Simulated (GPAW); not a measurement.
# BAs (Pm-3m) in GPAW: a series of runs

One crystal, BAs, is run at these levels: PBE; tasks: single point, relaxation of cell and atoms.

All numbers are computed with GPAW 26.7.0; they aren't measurements. Logs are shortened: lines on timing, memory, paths and dates and some standing lists are left out, and cuts for length are marked. The log counts tension as positive stress, the text compression.

## 1. Starting point

Symmetry: Pm-3m, No. 221, cubic system. Conventional cell: a = 2.934 Å, b = 2.934 Å, c = 2.934 Å, α = 90.00°, β = 90.00°, γ = 90.00°. B (site symmetry m-3m) has 8 As at 2.54 Å as nearest neighbours. Around As (site symmetry m-3m) lie 8 B at 2.54 Å.

The cell was built by a generator and needn't be a form met in nature.

## 2. Single point, PBE

run.py

```python
from ase.io import read
from gpaw import PW
from gpaw.dft import DFT

atoms = read('BAs.xyz')

dft = DFT(atoms,
          mode=PW(800),
          xc='PBE',
          kpts={'size': (9, 9, 9), 'gamma': True},
          occupations={'name': 'fermi-dirac', 'width': 0.05},
          nbands=11,
          convergence={'density': 1e-05, 'energy': 1e-05},
          maxiter=150,
          txt='gpaw.txt')
print(f'Energy: {dft.calculate_energy():.6f} eV')
print('Forces (eV/A):')
print(dft.calculate_forces().round(4))
print('Stress (eV/A^3):', dft.calculate_stress().round(6))
dft.write_gpw_file('gs.gpw')
```

BAs.xyz

```xyz
2
Lattice="2.9343700000 0.0000000000 0.0000000000 0.0000000000 2.9343700000 0.0000000000 0.0000000000 0.0000000000 2.9343700000" Properties=species:S:1:pos:R:3 pbc="T T T"
B      1.4671850000      1.4671850000      1.4671850000
As     0.0000000000      0.0000000000      0.0000000000
```

Potentials or basis: GPAW PAW data sets (gpaw-data 1.2.1), pw.

Started as:

```bash
> OMP_NUM_THREADS=1 python run.py
```

gpaw.txt:

```text
Diagonalizing LCAO Hamiltonian
Converting LCAO to pw mode
   .------.
  /|      |
 * |      |
 | | B    |
 | .------.
 |/      /
 As-----*

Atoms  # Å, Bohr magnetons
|   | symbol |        x |        y |        z |    initial magnetic moments |
|---|--------|----------|----------|----------|-----------------------------|
| 0 |      B | 1.467185 | 1.467185 | 1.467185 | ( 0.0000,  0.0000,  0.0000) |
| 1 |     As | 0.000000 | 0.000000 | 0.000000 | ( 0.0000,  0.0000,  0.0000) |

Unit cell  # Å
| periodic |        x |        y |        z |  lengths |    angles |
|----------|----------|----------|----------|----------|-----------|
|      yes | 2.934370 | 0.000000 | 0.000000 | 2.934370 | 90.000000 |
|      yes | 0.000000 | 2.934370 | 0.000000 | 2.934370 | 90.000000 |
|      yes | 0.000000 | 0.000000 | 2.934370 | 2.934370 | 90.000000 |

Number of symmetries: 48
Symmetry operations  # r_c * U_cc + t_c -> r_c
|    | kind |            matrix            |
|----|------|------------------------------|
|  0 |  E   |  1, 0, 0,  0, 1, 0,  0, 0, 1 |
|  1 |  σ   |  1, 0, 0,  0, 1, 0,  0, 0,-1 |
|  2 |  σ   |  1, 0, 0,  0, 0, 1,  0, 1, 0 |
|  3 |  C4  |  1, 0, 0,  0, 0, 1,  0,-1, 0 |
|  4 |  C4  |  1, 0, 0,  0, 0,-1,  0, 1, 0 |
|  5 |  σ   |  1, 0, 0,  0, 0,-1,  0,-1, 0 |
|  6 |  σ   |  1, 0, 0,  0,-1, 0,  0, 0, 1 |
|  7 |  C2  |  1, 0, 0,  0,-1, 0,  0, 0,-1 |
|  8 |  σ   |  0, 1, 0,  1, 0, 0,  0, 0, 1 |
|  9 |  C2  |  0, 1, 0,  1, 0, 0,  0, 0,-1 |
| 10 |  C3  |  0, 1, 0,  0, 0, 1,  1, 0, 0 |
| 11 |  S6  |  0, 1, 0,  0, 0, 1, -1, 0, 0 |
| 12 |  S6  |  0, 1, 0,  0, 0,-1,  1, 0, 0 |
| 13 |  C3  |  0, 1, 0,  0, 0,-1, -1, 0, 0 |
| 14 |  C4  |  0, 1, 0, -1, 0, 0,  0, 0, 1 |
| 15 |  S4  |  0, 1, 0, -1, 0, 0,  0, 0,-1 |
| 16 |  C3  |  0, 0, 1,  1, 0, 0,  0, 1, 0 |
| 17 |  S6  |  0, 0, 1,  1, 0, 0,  0,-1, 0 |
| 18 |  σ   |  0, 0, 1,  0, 1, 0,  1, 0, 0 |
| 19 |  C4  |  0, 0, 1,  0, 1, 0, -1, 0, 0 |
| 20 |  C2  |  0, 0, 1,  0,-1, 0,  1, 0, 0 |
| 21 |  S4  |  0, 0, 1,  0,-1, 0, -1, 0, 0 |
| 22 |  S6  |  0, 0, 1, -1, 0, 0,  0, 1, 0 |
| 23 |  C3  |  0, 0, 1, -1, 0, 0,  0,-1, 0 |
| 24 |  S6  |  0, 0,-1,  1, 0, 0,  0, 1, 0 |
| 25 |  C3  |  0, 0,-1,  1, 0, 0,  0,-1, 0 |
| 26 |  C4  |  0, 0,-1,  0, 1, 0,  1, 0, 0 |
| 27 |  σ   |  0, 0,-1,  0, 1, 0, -1, 0, 0 |
| 28 |  S4  |  0, 0,-1,  0,-1, 0,  1, 0, 0 |
| 29 |  C2  |  0, 0,-1,  0,-1, 0, -1, 0, 0 |
| 30 |  C3  |  0, 0,-1, -1, 0, 0,  0, 1, 0 |
| 31 |  S6  |  0, 0,-1, -1, 0, 0,  0,-1, 0 |
| 32 |  C4  |  0,-1, 0,  1, 0, 0,  0, 0, 1 |
| 33 |  S4  |  0,-1, 0,  1, 0, 0,  0, 0,-1 |
| 34 |  S6  |  0,-1, 0,  0, 0, 1,  1, 0, 0 |
| 35 |  C3  |  0,-1, 0,  0, 0, 1, -1, 0, 0 |
| 36 |  C3  |  0,-1, 0,  0, 0,-1,  1, 0, 0 |
| 37 |  S6  |  0,-1, 0,  0, 0,-1, -1, 0, 0 |
| 38 |  σ   |  0,-1, 0, -1, 0, 0,  0, 0, 1 |
| 39 |  C2  |  0,-1, 0, -1, 0, 0,  0, 0,-1 |
| 40 |  σ   | -1, 0, 0,  0, 1, 0,  0, 0, 1 |
| 41 |  C2  | -1, 0, 0,  0, 1, 0,  0, 0,-1 |
| 42 |  C2  | -1, 0, 0,  0, 0, 1,  0, 1, 0 |
| 43 |  S4  | -1, 0, 0,  0, 0, 1,  0,-1, 0 |
| 44 |  S4  | -1, 0, 0,  0, 0,-1,  0, 1, 0 |
| 45 |  C2  | -1, 0, 0,  0, 0,-1,  0,-1, 0 |
| 46 |  C2  | -1, 0, 0,  0,-1, 0,  0, 0, 1 |
| 47 |  i   | -1, 0, 0,  0,-1, 0,  0, 0,-1 |

BZ-sampling:
  Number of BZ points: 729
  Number of IBZ points: 35

  Monkhorst-Pack size: [9, 9, 9]
  Monkhorst-Pack shift: [0, 0, 0]

K-points  # in reciprocal-cell coordinates
|     |                                coordinates |     weight |
|-----|--------------------------------------------|------------|
|   0 | (  0.00000000,   0.00000000,   0.00000000) | 0.00137174 |
|   1 | (  0.11111111,   0.00000000,   0.00000000) | 0.00823045 |
|   2 | (  0.11111111,   0.11111111,   0.00000000) | 0.01646091 |
|   3 | (  0.11111111,   0.11111111,   0.11111111) | 0.01097394 |
|   4 | (  0.22222222,   0.00000000,   0.00000000) | 0.00823045 |
|   5 | (  0.22222222,   0.11111111,   0.00000000) | 0.03292181 |
|   6 | (  0.22222222,   0.11111111,   0.11111111) | 0.03292181 |
|   7 | (  0.22222222,   0.22222222,   0.00000000) | 0.01646091 |
|   8 | (  0.22222222,   0.22222222,   0.11111111) | 0.03292181 |
|   9 | (  0.22222222,   0.22222222,   0.22222222) | 0.01097394 |
| ... |                                            |            |
|  34 | (  0.44444444,   0.44444444,   0.44444444) | 0.01097394 |

Plane wave coefficients: 1325
Cutoff: 800.0 eV

Spin-components: 1 (collinear spins)
Bands:           11
Projectors:      10
Spin-degeneracy: 2
Datatype:        complex128

Parallelization:
  kpt:    1
  domain: 1
  band:   1

Density:
  Valence electrons: 8.0
  Components: 1
  Grid points: [20 20 20]
  Charge: 0.0  # |e|

Potential:
  Grid points: [20 20 20]

species:
  B:
    name:    Boron
    Z:       5.0
    valence: 3
    core:    2
    charge:  0.0  # [|e|]
    compensation charges:
      type: gauss
      rc: 0.20  # [Å]
      lmax: 2
    cutoffs:
      filter: 1.14  # [Å]
      core: 1.38  # [Å]
    projectors
    | kind |    occ | energy [eV] | rcut [Å] |
    |------|--------|-------------|----------|
    |   2s |  2.000 |      -9.443 |    0.635 |
    |   2p |  1.000 |      -3.606 |    0.635 |
    |    s |        |      17.768 |    0.635 |
    |    p |        |      23.605 |    0.635 |
    |    d |        |       0.000 |    0.635 |

    Using partial waves for B as LCAO basis

  As:
    name:    Arsenic
    Z:       33.0
    valence: 5
    core:    28
    charge:  0.0  # [|e|]
    compensation charges:
      type: gauss
      rc: 0.33  # [Å]
      lmax: 2
    cutoffs:
      filter: 1.87  # [Å]
      core: 2.96  # [Å]
    projectors
    | kind |    occ | energy [eV] | rcut [Å] |
    |------|--------|-------------|----------|
    |   4s |  2.000 |     -14.487 |    1.058 |
    |   4p |  3.000 |      -5.196 |    1.058 |
    |    s |        |      12.725 |    1.058 |
    |    p |        |      22.016 |    1.058 |
    |    d |        |       0.000 |    1.058 |

    Using partial waves for As as LCAO basis

Reference energy: -62172.463167  # eV

eigensolver:
  PPCG
  Converge bands: occupied
  niter=2

density mixing:
  MSR1-Mixer
  Pratt-step length: 0.05
  Maximum mixing coefficient: 0.75
  Old densities: 10
  SVD Regularization: 0.005
  Good broyden scale: 1.0
  Trust region scale: 1.0
  Backstep threshold: 4.0
  History deletion threshold: 6.0
  Fourier metric: weight=20.0, sigma=0.015

occupation numbers:
  Fermi-Dirac:
    width: 0.0500  # eV

poisson solver:
  ecut: 6400.0  # eV

xc functional:
  name: PBE with 2 nearest neighbor stencil

convergence criteria:
- Maximum integral of absolute [dens]ity change: 1e-05 electrons / valence electron
- Maximum [total energy] change in last 3 cyles: 1e-05 eV / valence electron
- Maximum integral of absolute [eigenst]ate change: 4e-08 eV^2 / valence electron
maximum number of iterations: 150

SCF iterations
|iter     | |      energy | eigst |  dens |
|---------|-|-------------|-------|-------|
|iter:   1| |   -8.475910 | -0.29 |       |
|iter:   2| |   -8.445040 | -2.52 | -1.08 |
|iter:   3| |   -8.335933 | -2.68 | -1.13 |
|iter:   4| |   -8.335453 | -4.51 | -1.91 |
|iter:   5| |   -8.335343 | -4.80 | -2.24 |
|iter:   6| |   -8.335345 | -6.49 | -3.31 |
|iter:   7| |   -8.335345c| -7.29 | -3.76 |
|iter:   8| |   -8.335345c| -8.55c| -4.86 |
|iter:   9| |   -8.335345c| -9.36c| -5.40c|
SCF steps: 9
Energy contributions relative to reference atoms: (reference = -62172.463167)

Energy contributions:
  Kinetic:           9.501153
  Coulomb:          -7.416931
  Zero:             -0.000819
  External:          0.000000
  Xc:              -10.413729
  Entropy:          -0.010039
  Spinorbit:         0.000000
  ----------------------------
  Free energy:      -8.340365
  Extrapolated:     -8.335345

Forces  # eV/Ang
|       x |       y |        z |
|---------|---------|----------|
| 0.00000 | 0.00000 | -0.00000 |  # B    0
| 0.00000 | 0.00000 |  0.00000 |  # As   1

Stress tensor  # eV/Ang^3
|         x |         y |         z |
|-----------|-----------|-----------|
| -0.001957 | -0.000000 |  0.000000 |
| -0.000000 | -0.001957 |  0.000000 |
|  0.000000 |  0.000000 | -0.001957 |

Writing to gs.gpw (mode='')

  __  _  _
 | _ |_)|_||  |
 |__||  | ||/\| - 26.7.0

Input parameters:
  mode=PW(ecut=800.0),
  convergence={'density': 1e-05, 'energy': 1e-05},
  kpts=MonkhorstPack(size=(9, 9, 9), gamma=True),
  maxiter=150,
  nbands=11,
  occupations=Occupations(name='fermi-dirac', width=0.05),
  xc=XC(name='PBE')
# Writing to gs.gpw (mode='')
```

Run time: 6 s. Hardware: 1 thread of Arm Neoverse V2, shared host; peak memory 0.14 GiB.

Results:

```yaml
Free_energy: -8.3404 eV
Pressure: 0.3 GPa
Band_gap_on_the_k_mesh: none (metal or under the smearing width)
```

Levels at points of the mesh, in eV from the Fermi level:
```
           k point  band 1  band 2  band 3  band 4  band 5  band 6  band 7  band 8
(0.00, 0.00, 0.00)  -15.63   -0.72   -0.72   -0.72   -0.12    5.80    5.80    9.43
```

## 3. Relaxation of cell and atoms, PBE

run.py

```python
from ase import Atoms
from ase.filters import FrechetCellFilter
from ase.io import write
from ase.optimize import BFGS
from gpaw import GPAW, PW

atoms = Atoms(['B', 'As'],
              cell=[[2.93437, 0.0, 0.0],
                    [0.0, 2.93437, 0.0],
                    [0.0, 0.0, 2.93437]],
              scaled_positions=[[0.5, 0.5, 0.5],
                                [0.0, 0.0, 0.0]],
              pbc=True)

calc = GPAW(mode=PW(800),
            xc='PBE',
            kpts={'size': (9, 9, 9), 'gamma': True},
            occupations={'name': 'fermi-dirac', 'width': 0.05},
            nbands=11,
            convergence={'density': 1e-05, 'forces': 0.0001},
            maxiter=150,
            txt='gpaw.txt')
atoms.calc = calc
opt = BFGS(FrechetCellFilter(atoms), trajectory='relax.traj', logfile='-')
done = opt.run(fmax=0.02, steps=60)
calc.write('gs.gpw')
write('result.traj', atoms)
print('Converged:', done)
print('Cell:', atoms.cell.cellpar().round(4))
print('Volume:', round(atoms.get_volume(), 4))
print(atoms.get_scaled_positions().round(5))
```

Potentials or basis: GPAW PAW data sets (gpaw-data 1.2.1), pw.

Started as:

```bash
> OMP_NUM_THREADS=1 python run.py
```

gpaw.txt:

```text
__  _  _
 | _ |_)|_||  |
 |__||  | ||/\| - 26.7.0

Input parameters:
  mode=PW(ecut=800.0),
  convergence={'density': 1e-05, 'forces': 0.0001},
  kpts=MonkhorstPack(size=(9, 9, 9), gamma=True),
  maxiter=150,
  nbands=11,
  occupations=Occupations(name='fermi-dirac', width=0.05),
  xc=XC(name='PBE')

Diagonalizing LCAO Hamiltonian
Converting LCAO to pw mode
   .------.
  /|      |
 * |      |
 | | B    |
 | .------.
 |/      /
 As-----*

Atoms  # Å, Bohr magnetons
|   | symbol |        x |        y |        z |    initial magnetic moments |
|---|--------|----------|----------|----------|-----------------------------|
| 0 |      B | 1.467185 | 1.467185 | 1.467185 | ( 0.0000,  0.0000,  0.0000) |
| 1 |     As | 0.000000 | 0.000000 | 0.000000 | ( 0.0000,  0.0000,  0.0000) |

Unit cell  # Å
| periodic |        x |        y |        z |  lengths |    angles |
|----------|----------|----------|----------|----------|-----------|
|      yes | 2.934370 | 0.000000 | 0.000000 | 2.934370 | 90.000000 |
|      yes | 0.000000 | 2.934370 | 0.000000 | 2.934370 | 90.000000 |
|      yes | 0.000000 | 0.000000 | 2.934370 | 2.934370 | 90.000000 |

Number of symmetries: 48
Symmetry operations  # r_c * U_cc + t_c -> r_c
|    | kind |            matrix            |
|----|------|------------------------------|
|  0 |  E   |  1, 0, 0,  0, 1, 0,  0, 0, 1 |
|  1 |  σ   |  1, 0, 0,  0, 1, 0,  0, 0,-1 |
|  2 |  σ   |  1, 0, 0,  0, 0, 1,  0, 1, 0 |
|  3 |  C4  |  1, 0, 0,  0, 0, 1,  0,-1, 0 |
|  4 |  C4  |  1, 0, 0,  0, 0,-1,  0, 1, 0 |
|  5 |  σ   |  1, 0, 0,  0, 0,-1,  0,-1, 0 |
|  6 |  σ   |  1, 0, 0,  0,-1, 0,  0, 0, 1 |
|  7 |  C2  |  1, 0, 0,  0,-1, 0,  0, 0,-1 |
|  8 |  σ   |  0, 1, 0,  1, 0, 0,  0, 0, 1 |
[... 172 lines left out ...]
SCF iterations
|iter     | |      energy | eigst |  dens |force |
|---------|-|-------------|-------|-------|------|
|iter:   1| |   -8.475910 | -0.29 |       |      |
|iter:   2| |   -8.445040 | -2.52 | -1.08 |      |
|iter:   3| |   -8.335933 | -2.68 | -1.13 |      |
|iter:   4| |   -8.335453 | -4.51 | -1.91 |      |
|iter:   5| |   -8.335343c| -4.80 | -2.24 |      |
|iter:   6| |   -8.335345c| -6.49 | -3.31 |      |
|iter:   7| |   -8.335345c| -7.29 | -3.76 |      |
|iter:   8| |   -8.335345c| -8.55c| -4.86 |      |
|iter:   9| |   -8.335345c| -9.36c| -5.40c|      |
|iter:  10| |   -8.335345c|-10.25c| -6.50c|-24.34c|

[... 266 lines left out ...]

Energy contributions:
  Kinetic:           9.463529
  Coulomb:          -7.389480
  Zero:             -0.000757
  External:          0.000000
  Xc:              -10.403649
  Entropy:          -0.010049
  Spinorbit:         0.000000
  ----------------------------
  Free energy:      -8.340406
  Extrapolated:     -8.335381
[... 22 lines left out ...]
Stress tensor  # eV/Ang^3
|         x |         y |         z |
|-----------|-----------|-----------|
| -0.001617 |  0.000000 |  0.000000 |
|  0.000000 | -0.001617 |  0.000000 |
|  0.000000 |  0.000000 | -0.001617 |

Forces  # eV/Ang
|        x |        y |        z |
|----------|----------|----------|
|  0.00000 |  0.00000 |  0.00000 |  # B    0
| -0.00000 | -0.00000 | -0.00000 |  # As   1

Interpolating wave functions to new cell

           B

       As

Atoms  # Å, Bohr magnetons
|   | symbol |         x |         y |        z |    initial magnetic moments |
|---|--------|-----------|-----------|----------|-----------------------------|
| 0 |      B |  1.468683 |  1.468683 | 1.468683 | ( 0.0000,  0.0000,  0.0000) |
| 1 |     As | -0.000000 | -0.000000 | 0.000000 | ( 0.0000,  0.0000,  0.0000) |

Unit cell  # Å
| periodic |         x |         y |        z |  lengths |    angles |
|----------|-----------|-----------|----------|----------|-----------|
|      yes |  2.937366 | -0.000000 | 0.000000 | 2.937366 | 90.000000 |
|      yes | -0.000000 |  2.937366 | 0.000000 | 2.937366 | 90.000000 |
|      yes |  0.000000 | -0.000000 | 2.937366 | 2.937366 | 90.000000 |

Number of symmetries: 48
Symmetry operations  # r_c * U_cc + t_c -> r_c
|    | kind |            matrix            |
|----|------|------------------------------|
|  0 |  E   |  1, 0, 0,  0, 1, 0,  0, 0, 1 |
|  1 |  σ   |  1, 0, 0,  0, 1, 0,  0, 0,-1 |
|  2 |  σ   |  1, 0, 0,  0, 0, 1,  0, 1, 0 |
|  3 |  C4  |  1, 0, 0,  0, 0, 1,  0,-1, 0 |
|  4 |  C4  |  1, 0, 0,  0, 0,-1,  0, 1, 0 |
|  5 |  σ   |  1, 0, 0,  0, 0,-1,  0,-1, 0 |
|  6 |  σ   |  1, 0, 0,  0,-1, 0,  0, 0, 1 |
|  7 |  C2  |  1, 0, 0,  0,-1, 0,  0, 0,-1 |
|  8 |  σ   |  0, 1, 0,  1, 0, 0,  0, 0, 1 |
[... 172 lines left out ...]
SCF iterations
|iter     | |      energy | eigst |  dens |force |
|---------|-|-------------|-------|-------|------|
|iter:   1| |   -8.335550 | -3.67 |       |      |
|iter:   2| |   -8.335539 | -6.59 | -2.80 |      |
|iter:   3| |   -8.335478c| -5.86 | -2.83 |      |
|iter:   4| |   -8.335475c| -6.87 | -3.53 |      |
|iter:   5| |   -8.335476c| -8.16c| -4.19 |      |
|iter:   6| |   -8.335475c| -7.67c| -4.55 |      |
|iter:   7| |   -8.335475c| -8.44c| -5.62c|      |
|iter:   8| |   -8.335475c| -9.58c| -6.12c|-24.05c|

Converged in 8 steps
Energy contributions relative to reference atoms: (reference = -62172.463167)

Energy contributions:
  Kinetic:           9.285291
  Coulomb:          -7.259502
  Zero:             -0.000635
  External:          0.000000
  Xc:              -10.355583
  Entropy:          -0.010093
  Spinorbit:         0.000000
  ----------------------------
  Free energy:      -8.340522
  Extrapolated:     -8.335475
[... 22 lines left out ...]
Stress tensor  # eV/Ang^3
|         x |         y |         z |
|-----------|-----------|-----------|
| -0.000002 | -0.000000 |  0.000000 |
| -0.000000 | -0.000002 |  0.000000 |
|  0.000000 |  0.000000 | -0.000002 |

Forces  # eV/Ang
|       x |       y |        z |
|---------|---------|----------|
| 0.00000 | 0.00000 |  0.00000 |  # B    0
| 0.00000 | 0.00000 | -0.00000 |  # As   1

# Writing to gs.gpw (mode='')
```

It took 17 s on 1 thread of Arm Neoverse V1, shared host; peak memory 0.19 GiB.

Results:

```
Free energy                            : -8.3405 eV
Relaxed volume                         : 12.67 Å³/atom
Relaxed cell                           : a = 2.937 Å, b = 2.937 Å, c = 2.937 Å, α = 90.00°, β = 90.00°, γ = 90.00°
Space group after relaxing (to 0.05 Å) : Pm-3m (No. 221)
Energy gained by relaxing              : 0.1 meV/atom
Ionic steps                            : 3
Pressure after relaxing                : 0.0 GPa
Band gap on the k mesh                 : none (metal or under the smearing width)
```

The path:
```tsv
step	energy change (eV)	largest force (eV/Å)	pressure (GPa)	volume (Å³)
1	0.0000	0.0000	0.31	25.27
2	0.0000	0.0000	0.26	25.28
3	-0.0001	0.0000	0.00	25.34
```

Final structure:
```xyz
2
Lattice="2.9374 0.0000 0.0000 0.0000 2.9374 0.0000 0.0000 0.0000 2.9374" Properties=species:S:1:pos:R:3 pbc="T T T"
B     1.4687    1.4687    1.4687
As    0.0000    0.0000    0.0000
```

Levels at points of the mesh, in eV from the Fermi level:
```csv
k point,band 1,band 2,band 3,band 4,band 5,band 6,band 7,band 8
"(0.00, 0.00, 0.00)",-15.60,-0.71,-0.71,-0.71,-0.15,5.80,5.80,9.40
```

Caveat: the real-space grid changes only in steps as the cell moves.

## 4. The reference run

An earlier run on the cell as given: functional PBE; potentials or basis GPAW PAW data sets (gpaw-data 1.2.1); cutoff 800 eV; basis pw; k mesh 9 × 9 × 9; occupations fermi-dirac, width 0.05 eV; no spin polarisation.

* Pressure: 0.3 GPa
* Band gap on the k mesh: none (metal or under the smearing width)
